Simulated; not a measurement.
The calculation used an electronic-structure code, DFT PBE, scalar-relativistic, plane waves, PAW. All cells share a 420 eV cutoff and Γ-centred k meshes spaced at most about 0.3 Å⁻¹ (about 0.25 or finer for metals, 2π included). No spin polarisation.

Temperature and zero-point effects are left out.

Two relaxed structures of ScSbS3:

A. Space group P6mm (No. 183), hexagonal, a = 4.335 Å, c = 9.078 Å. Around Sc lie 1 S at 2.47 Å and 6 S at 2.65 Å; around Sb lies 1 S at 2.30 Å; S on a site of symmetry 3m is surrounded by 3 S at 2.50 Å and 3 Sc at 2.65 Å; S on a site of symmetry 6mm has 1 Sb at 2.30 Å and 1 Sc at 2.47 Å.

B. Space group P-6m2 (No. 187), hexagonal, a = 4.119 Å, c = 7.926 Å. Sc is surrounded by 3 S at 2.38 Å and 6 S at 3.34 Å; Sb has 6 S at 2.87 Å; S on a site of symmetry 3m is surrounded by 3 Sb at 2.87 Å, 4 S at 3.23–3.34 Å and 3 Sc at 3.34 Å; S on a site of symmetry -6m2 is surrounded by 3 Sc at 2.38 Å and 6 S at 3.34 Å.

Question: Which is lower in energy, and by how much?

Answer: B is lower, by 0.33 eV/atom. A has space group P6mm (No. 183), 29.5 Å³/atom and no gap on its mesh; B has space group P-6m2 (No. 187), 23.3 Å³/atom and a gap of 0.42 eV. Counting S atoms around Sb and Sc (those within 1.25 times the shortest such distance or 1.15 times the sum of covalent radii, 1.27 where that leaves under three), A has Sc 7, Sb 1 and B has Sc 3, Sb 6. Both come from invented guesses. Shaken at random and relaxed again, B falls into a cell with space group Cm (No. 8), 0.33 eV/atom lower and the lowest form computed, so it is a saddle point or a shallow minimum.

No dispersion correction is applied, so the spacing and binding between layers, chains or molecules are poorly described (P6mm), and this can change margins and order among such cells. These runs have no spin–orbit coupling, which can matter for Sb. Kohn–Sham gaps at this level usually fall short of measured ones. The missing spin–orbit coupling can work the other way here. Cells without such a test can be saddle points. Some candidate types were left out of the draw beforehand, so a known form may be missing.
